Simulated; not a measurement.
Theory: DFT PBE, scalar-relativistic, plane waves, PAW. All cells share a 420 eV cutoff and Γ-centred k meshes spaced at most about 0.3 Å⁻¹ (about 0.25 or finer for metals, 2π included). No spin polarisation in the final relaxations.

Temperature and zero-point effects are left out.

Two relaxed structures of Ta2F:

1.

```
Ta F
1.0
     1.56976    0.90630    5.74266
    -1.56976    0.90630    5.74266
     0.00000   -1.81260    5.74266
Ta F
2 1
Direct
  0.77699 0.77699 0.77699
  0.22301 0.22301 0.22301
  0.00000 0.00000 0.00000
```

2.

```
Ta F
1.0
     3.20150    0.00000    0.00000
    -1.60075    2.77258    0.00000
     0.00000    0.00000    5.77933
Ta F
2 1
Direct
  0.33333 0.66667 0.33791
  0.66667 0.33333 0.66209
  0.00000 0.00000 0.00000
```

**Question.** Which is lower in energy, and by how much?

**Answer.** Cell 1 is lower, by 105 meV/atom. Cell 1 has the anti-cadmium chloride type, space group R-3m (No. 166), 16.3 Å³/atom and no gap on its mesh; cell 2 has the anti-cadmium iodide type, space group P-3m1 (No. 164), 17.1 Å³/atom and no gap. Counting F atoms around Ta (those within 1.25 times the shortest such distance or 1.15 times the sum of covalent radii; the shortest distance is added where it is long for a bond), cell 1 has Ta 3 and cell 2 has Ta 3 from 2.7 Å. The denser one is the lower, and pressure would at first widen the difference. In cell 1, around Ta lie 3 F at 2.63 Å, 3 Ta at 2.66 Å and 6 Ta at 3.14 Å; around F lie 6 Ta at 2.63 Å and 6 F at 3.14 Å. In cell 2, Ta has 3 Ta at 2.63 Å, 3 F at 2.69 Å and 6 Ta at 3.20 Å; F has 6 Ta at 2.69 Å and 6 F at 3.20 Å. Both come from invented guesses. A third cell relaxed alike, in C2/m, lies 118 meV/atom below the lower of the two.

Spin–orbit coupling, which can matter for Ta, is left out. In R-3m, P-3m1 an odd number of electrons in the primitive cell allows no gap without spin; a larger cell or a magnetic state could open one. Cells relaxed within their symmetry can be saddle points.

Cost: 3 of the runs behind this (PBE cell relaxation; inputs of 3 atoms) took 52 s to 2.3 min of wall time each, on one thread of Intel Xeon Platinum 8488C (Sapphire Rapids). Launch command: `dft run input.yaml --threads 1 --pin off --max-ram 2560MiB --backend cpu --events-out ev --progress --plain --runs-dir out`. The hosts were shared with other jobs. The program was a development build.
